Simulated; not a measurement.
GdCo5: what a change of scf.occupations.width, scf.occupations.method does

Level of theory: PBE, collinear spin, scalar-relativistic; plane waves to 420 eV (PAW set soft_2), k-mesh 9×9×8. These are the settings of the reference run.

Cell:

```
Gd Co
1.0
     4.93312    0.00000    0.00000
    -2.46656    4.27220    0.00000
     0.00000    0.00000    3.95937
Gd Co
1 5
Cartesian
  0.0000 0.0000 0.0000
  0.0000 2.8481 0.0000
  2.4666 1.4241 0.0000
  2.4666 0.0000 1.9797
  1.2333 2.1361 1.9797
  -1.2333 2.1361 1.9797
```

The reference run of this cell is solved again as a single point with these keys changed:

| key | reference run | changed run |
| --- | --- | --- |
| scf.occupations.width | 0.05 | not typed |
| scf.occupations.method | gaussian | tetrahedron |

**Question.** How far do the results move?

**Answer.** 

| quantity | reference run | changed run |
| --- | --- | --- |
| energy, changed less reference (meV an atom) | 0 | -0.3 |
| pressure (GPa) | 0.0 | 0.1 |
| largest force (eV/Å) | 0.00 | 0.00 |
| gap on the mesh (eV) | 0.00 | 0.00 |
| moment of the cell (μB) | 14.11 | 14.15 |

The results hardly move, so these settings together matter little here. It took 30 iterations.

Caveats: the reference run: Gd without a U keeps its half-filled shell, but its 4f levels lie too near the Fermi level; the reference run: open f or d shells may hold a state above the lowest; a single point, atoms not relaxed again; the program warns that forces and stress by tetrahedra needn't match the slope of the energy.

Of two timed runs behind this (inputs of 6 atoms), the shorter took 14 s of wall time and the longer 56 s, on 8 threads of Arm Neoverse V2. For example: PBE cell relaxation, 56 s. Launch command: `dft run input.yaml --threads 8 --pin off --max-ram 14336MiB --backend cpu --events-out ev --progress --plain --runs-dir out`. The hosts were shared, so the times are rough. The program was a development build.
